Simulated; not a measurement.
Theory: DFT PBE, scalar-relativistic, plane waves, PAW. All cells share a 420 eV cutoff and Γ-centred k meshes spaced at most about 0.3 Å⁻¹ (about 0.25 or finer for metals, 2π included). No spin polarisation.

These are static total energies at zero pressure.

Question: Which of these relaxed structures of Li2B is the lowest in energy?
1.

```
Li B
1.0
     0.00000    2.73540    2.73540
     2.73540    0.00000    2.73540
     2.73540    2.73540    0.00000
Li B
2 1
Direct
  0.25000 0.25000 0.25000
  0.75000 0.75000 0.75000
  0.00000 0.00000 0.00000
```

2.

```
Li B
1.0
    -1.15773    1.15773    5.88071
     1.15773   -1.15773    5.88071
     1.15773    1.15773   -5.88071
Li B
2 1
Direct
  0.13459 0.13459 0.00000
  0.86542 0.86542 0.00000
  0.50000 0.50000 0.00000
```

3.

```
Li B
1.0
     3.86993    0.00000    0.00000
    -1.93497    3.35146    0.00000
     0.00000    0.00000    2.05392
Li B
2 1
Direct
  0.33333 0.66667 0.50000
  0.66667 0.33333 0.50000
  0.00000 0.00000 0.00000
```

4.

```
Li B
1.0
     4.09339    0.00000    0.00000
     0.00000    4.09339    0.00000
     0.00000    0.00000    2.12760
Li B
2 1
Direct
  0.50000 0.00000 0.00000
  0.00000 0.50000 0.00000
  0.00000 0.00000 0.50000
```

Answer: 3. The next of these, cell 2, lies 65 meV/atom higher. Forms: cell 3 P6/mmm; cell 2 I4/mmm; cell 4 P4/mmm; cell 1 anti-fluorite type, Fm-3m. Counting B atoms around Li (those within 1.25 times the shortest such distance or 1.15 times the sum of covalent radii): cell 3 has Li 6; cell 2 has Li 4; cell 4 has Li 4; cell 1 has Li 4. All come from invented guesses. The lowest form computed isn't among them: it has space group I4/mcm (No. 140), 11.1 Å³/atom and lies 0.32 eV/atom below the best shown. Even the lowest of the cells shown lies +0.36 eV/atom against the elements.

For metals, differences of a few meV/atom aren't resolved. Cells relaxed within their symmetry can be saddle points. Some types were kept out of the candidates beforehand, so the set may lack a known form.
